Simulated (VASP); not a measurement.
# InGa₂N₃: restarted molecular dynamics, 2 variants

InGa₂N₃, Cmc2_1 (no. 36), 12 atoms in the cell. PBE, molecular dynamics; PAW potentials In, Ga, N (PBE set).

| Restart from | Temperature at the end (K) | The same without a restart (K) | Potential energy at the end (eV/atom) | The same without a restart (eV/atom) | Electronic steps in the first step after the restart | Time (s) |
|---|---|---|---|---|---|---|
| CONTCAR with velocities, WAVECAR read | 1517.0 | 1517.0 | -5.70156 | -5.70156 | 5 | 406 |
| CONTCAR with velocities, no WAVECAR | 1517.0 | 1517.0 | -5.70156 | -5.70156 | 14 | 338 |

Limits: 60 fs of 12 atoms are too short for converged averages; the cell is only 5.0 Å across, so each atom moves in step with near copies of itself.

## Input of the first row

INCAR.step1:
```
SYSTEM = InGa2N3
ALGO     = Normal         ! electronic algorithm
EDIFF    = 1E-6           ! SCF threshold, eV
ENCUT    = 400            ! plane-wave cutoff, eV
GGA      = PE             ! functional
IBRION   = 0              ! ionic algorithm
ISIF     = 2              ! what is computed and relaxed
ISMEAR   = 0              ! smearing method
ISYM     = 0            
KPAR     = 2            
LASPH    = .True.         ! aspherical terms in the spheres
LCHARG   = .False.        ! write CHGCAR
LREAL    = Auto         
LWAVE    = .True.         ! write WAVECAR
MDALGO   = 4            
NELM     = 60             ! most SCF steps
NELMIN   = 4            
NHC_NCHAINS= 3            
NHC_PERIOD= 30           
NSW      = 30             ! ionic steps
POTIM    = 1.0            ! step
PREC     = Normal         ! precision mode
RANDOM_SEED= 976506 0 0   
SIGMA    = 0.05           ! smearing width, eV
TEBEG    = 1600          
```

INCAR.step2, as INCAR.step1 but for:
```
- LWAVE = .True.
+ LWAVE = .False.
```

KPOINTS:
```
k-points
0
Monkhorst-Pack
  2 2 2
```

POSCAR.step1:
```
InGa2N3
1.0
    5.0043409607     -2.8865205108      0.0000000000
    5.0043409607      2.8865205108      0.0000000000
    0.0000000000      0.0000000000      5.3903030000
In Ga N
2 4 6
Direct
    0.6747350000      0.3252650000      0.9896960000
    0.3252650000      0.6747350000      0.4896960000
    0.3338520000      0.0070880000      0.9925750000
    0.9929120000      0.6661480000      0.9925750000
    0.6661480000      0.9929120000      0.4925750000
    0.0070880000      0.3338520000      0.4925750000
    0.6925550000      0.3074450000      0.3953890000
    0.3074450000      0.6925550000      0.8953890000
    0.3336790000      0.0268250000      0.3588830000
    0.9731750000      0.6663210000      0.3588830000
    0.6663210000      0.9731750000      0.8588830000
    0.0268250000      0.3336790000      0.8588830000
```

Commands (each step's output is kept before the next begins):
```
cat potpaw_PBE.64/In/POTCAR potpaw_PBE.64/Ga/POTCAR potpaw_PBE.64/N/POTCAR > POTCAR
cp INCAR.step1 INCAR
cp POSCAR.step1 POSCAR
mpirun -np 2 vasp_std > vasp.out
cp CONTCAR POSCAR
cp INCAR.step2 INCAR
mpirun -np 2 vasp_std > vasp.out
```

Changes of the last row against the first:
```
(step 1)
- LWAVE = True
+ LWAVE = False
```

VASP 6.6.1 took 406 s on 2 cores (Intel Xeon Platinum 8488C (Sapphire Rapids)), a shared host.
